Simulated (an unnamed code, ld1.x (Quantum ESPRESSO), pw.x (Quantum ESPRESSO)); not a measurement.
H: does the TM potential hold in the solid?

- Element: H (Z = 1)
- Generator: ld1.x (Quantum ESPRESSO) 7.5
- Type: norm-conserving Troullier–Martins (Kleinman–Bylander form)
- Functional: PBEsol
- Relativity: scalar-relativistic
- Frozen core: none
- Valence charge: 1
- Reference configuration: 1s1
- Partial waves: 2p channel at 0.4 Ry: rc 1.20 bohr; 1s (bound): rc 1.55 bohr
- Local potential: the s channel
- Core correction: none

Atomic tests: cutoffs needed: 15 Ry and 25 Ry (the cutoffs (Ry, on a coarse ladder) from which the occupation-weighted sum of valence levels, in a spherical-Bessel basis at the reference potential, stays within 10 and 1 mRy of its value at 400 Ry); ghost test: no extra level below or beside the all-electron valence levels (p, s, d, f tested) (spherical-Bessel basis up to 400 Ry, 20 bohr box).

Crystal test: sc H in pw.x 7.5, no spin, 18³ k-points, Fermi–Dirac smearing 0.01 Ry, cutoffs 35/140 Ry. The reference is all-electron LAPW (unnamed code) with the same functional, mesh and smearing; V0 and B0 come from Birch–Murnaghan fits to the pressures at five volumes. Errors are pseudo minus all-electron; Δ is the rms difference of the E(V) curves that follow from these fits, minima aligned, over ±6 % about the mean V0. Mesh and smearing are coarse, so the numbers serve the comparison and aren't converged zero-temperature values; the lattice is a test structure that the element need not adopt.

```json
{"V (Å³/atom)": "2.843", "P all-electron (GPa)": "7.51", "P pseudo (GPa)": "9.92"}
{"V (Å³/atom)": "2.918", "P all-electron (GPa)": "4.24", "P pseudo (GPa)": "6.48"}
{"V (Å³/atom)": "2.993", "P all-electron (GPa)": "1.30", "P pseudo (GPa)": "3.38"}
{"V (Å³/atom)": "3.068", "P all-electron (GPa)": "-1.34", "P pseudo (GPa)": "0.59"}
{"V (Å³/atom)": "3.143", "P all-electron (GPa)": "-3.73", "P pseudo (GPa)": "-1.93"}
```

All-electron: a0 = 1.447 Å (V0 = 3.03 Å³/atom), B0 = 107.4 GPa.

Pseudopotential: mean pressure error (GPa): +2.09; a0 (Å): 1.456; a0 error (%): +0.61; B0 error (%): -0.8; Δ (meV/atom): 1.3. The largest radius (1.55 bohr) exceeds half the bond length (1.36 bohr), so the spheres overlap, which is one possible source of error among others. This is a poor potential for the solid.

Question: At the middle volume, how do free energy and pressure move when the wave cutoff is lowered (ecutrho kept at four times it)?

Answer:

```json
{"cutoff (Ry)": "16", "shift of F (meV/atom)": "+99.7", "shift of P (GPa)": "-12.25"}
{"cutoff (Ry)": "21", "shift of F (meV/atom)": "+29.0", "shift of P (GPa)": "-5.88"}
{"cutoff (Ry)": "28", "shift of F (meV/atom)": "+2.2", "shift of P (GPa)": "-0.97"}
```

The run at the middle volume (220 k-points, 5 iterations) took about 0.7 s on one core of a shared host (Neoverse-V2, 96 threads, 742 GiB, load 35).
